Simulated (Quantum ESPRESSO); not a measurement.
# GaAs (Amm2) in Quantum ESPRESSO: convergence with wavefunction cutoff

Aim: find how far wavefunction cutoff must go before the results for GaAs settle, at r2SCAN. This setting moves, with any that are tied to it; all else stays.

Everything below comes from runs of Quantum ESPRESSO 7.5. Logs are shortened: lines on timing, memory, paths and dates and some standing lists are left out, and cuts for length are marked.

## (1) Starting point

The structure is orthorhombic, space group Amm2 (No. 38). Conventional cell: a = 5.456 Å, b = 4.909 Å, c = 4.154 Å, α = 90.00°, β = 90.00°, γ = 90.00°. Ga (site symmetry mm2) is surrounded by 1 As at 1.84 Å. As (site symmetry mm2) is surrounded by 1 Ga at 1.84 Å.

The cell was built by a generator and needn't be a form met in nature.

## (2) With wavefunction cutoff 35 Ry

Contents of pw.in:

```
&CONTROL
  calculation = 'scf'
  prefix = 'pwscf'
  outdir = './tmp'
  pseudo_dir = './pseudo'
  tprnfor = .true.
  tstress = .true.
  disk_io = 'nowf'
/
&SYSTEM
  ibrav = 0
  nat = 2
  ntyp = 2
  ecutwfc = 35
  nbnd = 15
  input_dft = 'r2scan'
  occupations = 'smearing'
  smearing = 'fd'
  degauss = 0.00999582
  nosym = .true.
/
&ELECTRONS
  conv_thr = 1d-08
  electron_maxstep = 120
  mixing_beta = 0.5
/
ATOMIC_SPECIES
Ga    69.7230 Ga_ONCV_PBE-1.2.upf
As    74.9216 As_ONCV_PBE-1.2.upf
CELL_PARAMETERS angstrom
   5.4563277200    0.0000000000    0.0000000000
   0.0000000000    2.4542578700    2.0771624700
   0.0000000000   -2.4542578700    2.0771624700
ATOMIC_POSITIONS crystal
Ga     0.0000000000    0.1380064600    0.1380064600
As     0.0000000000    0.6942999900    0.6942999900
K_POINTS automatic
4 6 6 0 0 0
```

Potentials or basis: SG15 PBE 1.2.

Command:

```bash
$ OMP_NUM_THREADS=1 pw.x -in pw.in > pw.out
```

Wall time 72 s (1 thread of Arm Neoverse V2, shared host); peak memory 0.06 GiB.

Results:

```yaml
Free_energy: -1896.1993 eV
Largest_force: 10.834 eV/Å
Band_gap_on_the_k_mesh: none (metal or under the smearing width)
```

## (3) With wavefunction cutoff 44 Ry

Changes to pw.in since step 2:

```diff
@@ -13,3 +13,3 @@
   ntyp = 2
-  ecutwfc = 35
+  ecutwfc = 44
   nbnd = 15
```

Potentials or basis: SG15 PBE 1.2.

Command:

```bash
$ OMP_NUM_THREADS=1 pw.x -in pw.in > pw.out
```

Run time: 63 s. Hardware: 1 thread of Arm Neoverse V2, shared host; peak memory 0.08 GiB.

What came out:

```yaml
Free_energy: -1931.3004 eV
Largest_force: 11.779 eV/Å
Band_gap_on_the_k_mesh: none (metal or under the smearing width)
```

## (4) With wavefunction cutoff 53 Ry

Changes to pw.in since step 3:

```diff
@@ -13,3 +13,3 @@
   ntyp = 2
-  ecutwfc = 44
+  ecutwfc = 53
   nbnd = 15
```

Command:

```bash
$ OMP_NUM_THREADS=1 pw.x -in pw.in > pw.out
```

Run time: 1.8 min. Hardware: 1 thread of Arm Neoverse V2, shared host; peak memory 0.09 GiB.

Results:

- Free energy: -1938.1990 eV
- Largest force: 12.441 eV/Å
- Band gap on the k mesh: none (metal or under the smearing width)

## (5) With wavefunction cutoff 62 Ry

Changes to pw.in since step 4:

```diff
@@ -13,3 +13,3 @@
   ntyp = 2
-  ecutwfc = 53
+  ecutwfc = 62
   nbnd = 15
```

Command:

```bash
$ OMP_NUM_THREADS=1 pw.x -in pw.in > pw.out
```

It took 2.1 min on 1 thread of Arm Neoverse V2, shared host; peak memory 0.11 GiB.

Results:

| Property | Result |
| --- | --- |
| Free energy | -1938.6965 eV |
| Largest force | 12.093 eV/Å |
| Band gap on the k mesh | none (metal or under the smearing width) |

## (6) With wavefunction cutoff 70 Ry

Changes to pw.in since step 5:

```diff
@@ -13,3 +13,3 @@
   ntyp = 2
-  ecutwfc = 62
+  ecutwfc = 70
   nbnd = 15
```

Potentials or basis: SG15 PBE 1.2.

Command:

```bash
$ OMP_NUM_THREADS=1 pw.x -in pw.in > pw.out
```

It took 2.9 min on 1 thread of Arm Neoverse V2, shared host; peak memory 0.13 GiB.

Results (log left out):

```yaml
Free_energy: -1938.7365 eV
Largest_force: 12.010 eV/Å
Band_gap_on_the_k_mesh: none (metal or under the smearing width)
```

## (7) With wavefunction cutoff 79 Ry

Changes to pw.in since step 6:

```diff
@@ -13,3 +13,3 @@
   ntyp = 2
-  ecutwfc = 70
+  ecutwfc = 79
   nbnd = 15
```

Command:

```bash
$ OMP_NUM_THREADS=1 pw.x -in pw.in > pw.out
```

It took 2.9 min on 1 thread of Arm Neoverse V2, shared host; peak memory 0.15 GiB.

The run converged. Its results:

| Property | Result |
| --- | --- |
| Free energy | -1938.7842 eV |
| Largest force | 12.008 eV/Å |
| Band gap on the k mesh | none (metal or under the smearing width) |

## (8) With wavefunction cutoff 88 Ry

Changes to pw.in since step 7:

```diff
@@ -13,3 +13,3 @@
   ntyp = 2
-  ecutwfc = 79
+  ecutwfc = 88
   nbnd = 15
```

Command:

```bash
$ OMP_NUM_THREADS=1 pw.x -in pw.in > pw.out
```

It took 4.1 min on 1 thread of Arm Neoverse V2, shared host; peak memory 0.18 GiB.

Results (log left out):

- Free energy: -1938.7880 eV
- Pressure: 35.6 GPa
- Largest force: 12.003 eV/Å
- Band gap on the k mesh: none (metal or under the smearing width)

## (9) With wavefunction cutoff 106 Ry

Changes to pw.in since step 8:

```diff
@@ -13,3 +13,3 @@
   ntyp = 2
-  ecutwfc = 88
+  ecutwfc = 106
   nbnd = 15
```

Potentials or basis: SG15 PBE 1.2.

Command:

```bash
$ OMP_NUM_THREADS=1 pw.x -in pw.in > pw.out
```

Run time: 4.8 min. Hardware: 1 thread of Arm Neoverse V2, shared host; peak memory 0.23 GiB.

It converged, with:

- Free energy: -1938.8150 eV
- Pressure: 34.9 GPa
- Largest force: 12.002 eV/Å
- Band gap on the k mesh: none (metal or under the smearing width)

## (10) With wavefunction cutoff 132 Ry

Changes to pw.in since step 9:

```diff
@@ -13,3 +13,3 @@
   ntyp = 2
-  ecutwfc = 106
+  ecutwfc = 132
   nbnd = 15
```

Potentials or basis: SG15 PBE 1.2.

Command:

```bash
$ OMP_NUM_THREADS=1 pw.x -in pw.in > pw.out
```

pw.out:

```text
This program is part of the open-source Quantum ESPRESSO suite
     for quantum simulation of materials; please cite
         "P. Giannozzi et al., J. Phys.:Condens. Matter 21 395502 (2009);
         "P. Giannozzi et al., J. Phys.:Condens. Matter 29 465901 (2017);
         "P. Giannozzi et al., J. Chem. Phys. 152 154105 (2020);
     in publications or presentations arising from this work. More details at

     IMPORTANT: XC functional enforced from input :
     Exchange-correlation= R2SCAN
                           (   0   0   0   0   0 497 498)
     Any further DFT definition will be discarded
     Please, verify this is what you really want

     G-vector sticks info
     --------------------
     sticks:   dense  smooth     PW     G-vecs:    dense   smooth      PW
     Sum        2639    2639    759                76935    76935   11949

     Using Slab Decomposition

     bravais-lattice index     =            0
     lattice parameter (alat)  =      10.3110  a.u.
     unit-cell volume          =     375.4203 (a.u.)^3
     number of atoms/cell      =            2
     number of atomic types    =            2
     number of electrons       =        18.00
     number of Kohn-Sham states=           15
     kinetic-energy cutoff     =     132.0000  Ry
     charge density cutoff     =     528.0000  Ry
     scf convergence threshold =      1.0E-08
     mixing beta               =       0.5000
     number of iterations used =            8  plain     mixing
     Exchange-correlation= R2SCAN
                           (   0   0   0   0   0 497 498)

     celldm(1)=  10.310965  celldm(2)=   0.000000  celldm(3)=   0.000000
     celldm(4)=   0.000000  celldm(5)=   0.000000  celldm(6)=   0.000000

     crystal axes: (cart. coord. in units of alat)
               a(1) = (   1.000000   0.000000   0.000000 )
               a(2) = (   0.000000   0.449800   0.380689 )
               a(3) = (   0.000000  -0.449800   0.380689 )

     reciprocal axes: (cart. coord. in units 2 pi/alat)
               b(1) = (  1.000000  0.000000 -0.000000 )
               b(2) = ( -0.000000  1.111604  1.313409 )
               b(3) = (  0.000000 -1.111604  1.313409 )

     PseudoPot. # 1 for Ga read from file:
     Ga_ONCV_PBE-1.2.upf
     Pseudo is Norm-conserving, Zval = 13.0
     Generated using ONCVPSP code by D. R. Hamann
     Using radial grid of  602 points,  6 beta functions with:
                l(1) =   0
                l(2) =   0
                l(3) =   1
                l(4) =   1
                l(5) =   2
                l(6) =   2

     PseudoPot. # 2 for As read from file:
     As_ONCV_PBE-1.2.upf
     Pseudo is Norm-conserving, Zval =  5.0
     Generated using ONCVPSP code by D. R. Hamann
     Using radial grid of  602 points,  6 beta functions with:
                l(1) =   0
                l(2) =   0
                l(3) =   1
                l(4) =   1
                l(5) =   2
                l(6) =   2

     atomic species   valence    mass     pseudopotential
     Ga               13.00    69.72300     Ga( 1.00)
     As                5.00    74.92160     As( 1.00)

     No symmetry found

   Cartesian axes

     site n.     atom                  positions (alat units)
         1        Ga     tau(   1) = (   0.0000000   0.0000000   0.1050750  )
         2        As     tau(   2) = (   0.0000000   0.0000000   0.5286244  )

     number of k points=    76  Fermi-Dirac smearing, width (Ry)=  0.0100
                       cart. coord. in units 2pi/alat
        k(    1) = (   0.0000000   0.0000000   0.0000000), wk =   0.0138889
        k(    2) = (   0.0000000  -0.1852674   0.2189015), wk =   0.0277778
        k(    3) = (   0.0000000  -0.3705348   0.4378030), wk =   0.0277778
        k(    4) = (   0.0000000   0.5558022  -0.6567045), wk =   0.0138889
        k(    5) = (   0.0000000   0.1852674   0.2189015), wk =   0.0277778
        k(    6) = (   0.0000000   0.0000000   0.4378030), wk =   0.0277778
[... 68 lines left out ...]
        k(   75) = (  -0.5000000  -0.9263370  -0.2189015), wk =   0.0277778
        k(   76) = (  -0.5000000   0.0000000  -1.3134090), wk =   0.0138889

     Dense  grid:    76935 G-vectors     FFT dimensions: (  75,  45,  45)

     WARNING: libxc functional with ID  497 depends
      on external parameters: check the user_guide of
      QE if you need to modify them or to check their
      default values.

     WARNING: libxc functional with ID  498 depends
      on external parameters: check the user_guide of
      QE if you need to modify them or to check their
      default values.

     Initial potential from superposition of free atoms

     starting charge      17.8922, renormalised to      18.0000
     Starting wfcs are random

     Self-consistent Calculation

     iteration #  1     ecut=   132.00 Ry     beta= 0.50
     Davidson diagonalization with overlap
     ethr =  1.00E-02,  avg # of iterations = 12.2

     total energy              =    -142.31740572 Ry
     estimated scf accuracy    <     164.83461034 Ry

     iteration #  2     ecut=   132.00 Ry     beta= 0.50
     Davidson diagonalization with overlap
     ethr =  1.00E-02,  avg # of iterations =  1.0

     negative rho (up,down):  1.264E-06 0.000E+00

     total energy              =    -142.48829954 Ry
     estimated scf accuracy    <      57.60970407 Ry

     iteration #  3     ecut=   132.00 Ry     beta= 0.50
     Davidson diagonalization with overlap
     ethr =  1.00E-02,  avg # of iterations =  1.0

     total energy              =    -142.50221388 Ry
     estimated scf accuracy    <       2.15291797 Ry
[... 40 lines left out ...]
     total energy              =    -142.50365135 Ry
     estimated scf accuracy    <       0.00000005 Ry

     iteration # 10     ecut=   132.00 Ry     beta= 0.50
     Davidson diagonalization with overlap
     ethr =  2.82E-10,  avg # of iterations =  1.2

     End of self-consistent calculation

          k = 0.0000 0.0000 0.0000 (  9603 PWs)   bands (ev):

   -12.3127 -11.1254 -10.9076 -10.8067 -10.5591  -9.3225   0.5151   2.2501
     5.1165   6.8534   7.8079  10.5901  13.4693  15.3974  17.3078

          k = 0.0000-0.1853 0.2189 (  9614 PWs)   bands (ev):

   -12.1380 -11.1079 -10.9234 -10.7969 -10.5686  -9.1660   0.3885   0.9719
     4.5336   7.6335   8.9315  11.3552  12.1103  14.3636  17.5607
[... 268 lines left out ...]
   -11.8780 -11.0918 -10.9476 -10.8379 -10.5761  -8.9760  -0.4883   1.4079
     2.1615   9.0653   9.9616  11.8512  14.0377  14.2220  15.7033

          k =-0.5000 0.0000 0.0000 (  9610 PWs)   bands (ev):

   -12.3107 -11.1253 -10.9077 -10.8066 -10.5592  -9.3085   0.1472   2.2576
     5.1262   7.2838  10.3390  10.6217  11.6141  13.6693  15.4286

          k =-0.5000-0.1853 0.2189 (  9626 PWs)   bands (ev):

   -12.1366 -11.1079 -10.9236 -10.7968 -10.5687  -9.1521   0.4032   0.6038
     4.5451   8.7884  10.2700  11.7390  11.7982  12.4096  14.4206

          k =-0.5000-0.3705 0.4378 (  9618 PWs)   bands (ev):

   -11.8446 -11.0947 -10.9568 -10.7066 -10.5849  -8.5441  -2.7674   1.9016
     5.3450   7.5514   9.3294  11.3587  12.3331  13.1754  16.4702

          k =-0.5000 0.5558-0.6567 (  9624 PWs)   bands (ev):

   -11.7408 -11.0957 -10.9741 -10.6323 -10.5917  -7.8398  -4.4605   3.2643
     5.4730   6.2280   8.2858  12.4266  13.8714  14.3367  14.8454

          k =-0.5000 0.1853 0.2189 (  9626 PWs)   bands (ev):

   -12.1366 -11.1079 -10.9236 -10.7968 -10.5687  -9.1521   0.4032   0.6038
     4.5451   8.7884  10.2700  11.7390  11.7982  12.4096  14.4206

          k =-0.5000 0.0000 0.4378 (  9590 PWs)   bands (ev):

   -11.8776 -11.0918 -10.9478 -10.8378 -10.5761  -8.9692  -0.4795   1.2324
     2.1687   9.3729  11.5666  11.9049  12.7021  13.7310  14.1773

          k =-0.5000-0.1853 0.6567 (  9596 PWs)   bands (ev):

   -11.7509 -11.0569 -10.9698 -10.7377 -10.5929  -8.1363  -2.7862   1.8682
     2.6233   7.1030  10.7147  12.7615  13.4443  13.7999  14.9104

          k =-0.5000 0.7411-0.4378 (  9620 PWs)   bands (ev):

   -11.8531 -11.0311 -10.9682 -10.6379 -10.6022  -7.3205  -4.0649   3.0826
     3.4440   6.0258   7.5308  13.2558  13.4491  14.9578  15.4300

          k =-0.5000 0.5558-0.2189 (  9612 PWs)   bands (ev):
[... 31 lines left out ...]
   -12.0981 -10.9432 -10.9215 -10.6465 -10.6154  -7.1769  -0.8551   0.3256
     2.7533   3.4272   9.2094  12.0169  13.1891  14.2873  14.6562

          k =-0.5000 0.5558 0.2189 (  9612 PWs)   bands (ev):

   -12.0214 -11.0232 -10.9423 -10.6752 -10.5974  -8.1525  -1.9306   1.9527
     3.5122   6.5211   8.5068  12.3200  12.4897  13.4240  15.3604

          k =-0.5000-0.5558-0.6567 (  9624 PWs)   bands (ev):

   -11.7408 -11.0957 -10.9741 -10.6323 -10.5917  -7.8398  -4.4605   3.2643
     5.4730   6.2280   8.2858  12.4266  13.8714  14.3367  14.8455

          k =-0.5000-0.7411-0.4378 (  9620 PWs)   bands (ev):

   -11.8531 -11.0311 -10.9682 -10.6379 -10.6022  -7.3205  -4.0649   3.0826
     3.4440   6.0258   7.5308  13.2558  13.4491  14.9578  15.4301

          k =-0.5000-0.9263-0.2189 (  9620 PWs)   bands (ev):

   -12.0445 -10.9585 -10.9009 -10.6274 -10.6207  -6.0577  -2.8576  -0.2076
     3.6766   3.9434   7.5228  11.0936  14.0566  15.7827  15.9308

          k =-0.5000 0.0000-1.3134 (  9640 PWs)   bands (ev):

   -12.1267 -10.9549 -10.8434 -10.6287 -10.6097  -5.0164  -2.1512  -1.2991
     1.3609   4.3018   9.0040   9.9239  11.9278  16.6406  17.2518

     the Fermi energy is     4.8958 ev

!    total energy              =    -142.50365135 Ry
     estimated scf accuracy    <          2.8E-09 Ry
     smearing contrib. (-TS)   =      -0.00131385 Ry
     internal energy E=F+TS    =    -142.50233750 Ry

     The total energy is F=E-TS. E is the sum of the following terms:
     one-electron contribution =    -137.87599384 Ry
     hartree contribution      =      78.50930107 Ry
     xc contribution           =     -20.28036692 Ry
     ewald contribution        =     -62.85527781 Ry

     convergence has been achieved in  10 iterations

     Forces acting on atoms (cartesian axes, Ry/au):

     atom    1 type  1   force =    -0.00000898   -0.00000001    0.46532098
     atom    2 type  2   force =     0.00000898    0.00000001   -0.46532098

     Total force =     0.658063     Total SCF correction =     0.000060

     Computing stress (Cartesian axis) and pressure

          total   stress  (Ry/bohr**3)                   (kbar)     P=      355.31
  -0.00004482  -0.00000000  -0.00000001           -6.59       -0.00       -0.00
  -0.00000000   0.00109426  -0.00000000           -0.00      160.97       -0.00
  -0.00000001  -0.00000000   0.00619661           -0.00       -0.00      911.55

=------------------------------------------------------------------------------=
   JOB DONE.
=------------------------------------------------------------------------------=
```

Wall time 8 min (1 thread of Arm Neoverse V2, shared host); peak memory 0.3 GiB.

What came out:

```
Free energy            : -1938.8609 eV
Pressure               : 35.5 GPa
Largest force          : 11.964 eV/Å
Band gap on the k mesh : none (metal or under the smearing width)
```

## (11) Result

| wavefunction cutoff | energy less the tightest run, at zero smearing (meV/atom) | largest force (eV/Å) | SCF cycles | CPU time (s) | peak memory (GiB) |
| --- | --- | --- | --- | --- | --- |
| 35 Ry | 21330.50 | 10.834 | 12 | 72 | 0.06 |
| 44 Ry | 3780.17 | 11.779 | 10 | 63 | 0.08 |
| 53 Ry | 330.93 | 12.441 | 11 | 110 | 0.09 |
| 62 Ry | 82.21 | 12.093 | 11 | 130 | 0.11 |
| 70 Ry | 62.24 | 12.010 | 10 | 170 | 0.13 |
| 79 Ry | 38.36 | 12.008 | 10 | 180 | 0.15 |
| 88 Ry | 36.48 | 12.003 | 11 | 250 | 0.18 |
| 106 Ry | 22.99 | 12.002 | 10 | 290 | 0.23 |
| 132 Ry | 0.00 | 11.964 | 10 | 480 | 0.3 |

Not settled before the last step: the energy (to 1 meV/atom), the largest force (to 0.005 eV/Å). The tightest run that finished is the yardstick and may itself not be fully converged.

Caveats: the potentials were made for another functional, which shifts forces and pressure; the pressure on the cell as given is tens of GPa.
